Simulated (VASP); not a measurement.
Input of a VASP 6.6.1 run:

File INCAR:

```
  ALGO = Fast
  EDIFF = 1E-6
  ENCUT = 520
  ISIF = 2
  ISMEAR = 0
  LASPH = T
  LCHARG = F
  LREAL = F
  LWAVE = F
  NBANDS = 26
  NELM = 80
  PREC = Accurate
  SIGMA = 0.02
```

Contents of KPOINTS:

```
k-points
0
Gamma
  8 6 7
```

POSCAR

```
GaAs                                    
1.0
    4.0358357053      0.0000000000      0.0000000000
    0.0000000000      5.7075335900      0.0000000000
    0.0000000000      0.0000000000      3.9355167180
  Ga              As            
     2     2
Direct
     0.0000000000000000    0.9984983033911130    0.0000000000000000
     0.5000000000000000    0.4984983033911130    0.5000000000000000
     0.0000000000000000    0.2515016966088870    0.5000000000000000
     0.5000000000000000    0.7515016966088871    0.0000000000000000
```

The input KPOINTS_OPT:

```
path GXSYGZURTZ,YT,UX,SR
15
line-mode
reciprocal
 0.0000000000  0.0000000000  0.0000000000  G
-0.5000000000  0.0000000000  0.0000000000  X

-0.5000000000  0.0000000000  0.0000000000  X
-0.5000000000  0.0000000000 -0.5000000000  S

-0.5000000000  0.0000000000 -0.5000000000  S
 0.0000000000  0.0000000000 -0.5000000000  Y

 0.0000000000  0.0000000000 -0.5000000000  Y
 0.0000000000  0.0000000000  0.0000000000  G

 0.0000000000  0.0000000000  0.0000000000  G
 0.0000000000 -0.5000000000  0.0000000000  Z

 0.0000000000 -0.5000000000  0.0000000000  Z
-0.5000000000 -0.5000000000  0.0000000000  U

-0.5000000000 -0.5000000000  0.0000000000  U
-0.5000000000 -0.5000000000 -0.5000000000  R

-0.5000000000 -0.5000000000 -0.5000000000  R
 0.0000000000 -0.5000000000 -0.5000000000  T

 0.0000000000 -0.5000000000 -0.5000000000  T
 0.0000000000 -0.5000000000  0.0000000000  Z

 0.0000000000  0.0000000000 -0.5000000000  Y
 0.0000000000 -0.5000000000 -0.5000000000  T

-0.5000000000 -0.5000000000  0.0000000000  U
-0.5000000000  0.0000000000  0.0000000000  X

-0.5000000000  0.0000000000 -0.5000000000  S
-0.5000000000 -0.5000000000 -0.5000000000  R
```

Potentials or basis: VASP PAW LDA potentials, release 64 (Ga_d, As).

Run with:

```sh
$ cat potpaw_LDA.64/Ga_d/POTCAR potpaw_LDA.64/As/POTCAR > POTCAR
$ mpirun -np 1 vasp_std > vasp.out
```

Q: Predict the largest force.

A: 0.011 eV/Å.

Q: What does it give for the pressure?

A: -1.8 GPa.

Q: Estimate the band gap along the path.

A: 0.18 eV.

Forces in eV/Å, atoms in the order of the input:
```
Ga   0.000 -0.011  0.000
Ga   0.000 -0.011  0.000
As   0.000  0.011  0.000
As   0.000  0.011  0.000
```

Expect the measured gap to be larger: semilocal functionals such as LDA lack the derivative discontinuity.

The LDA band structure behind this (4 atoms in its input) took 4.3 min on one MPI rank of Intel Xeon Platinum 8375C (Ice Lake). The host was shared with other jobs.
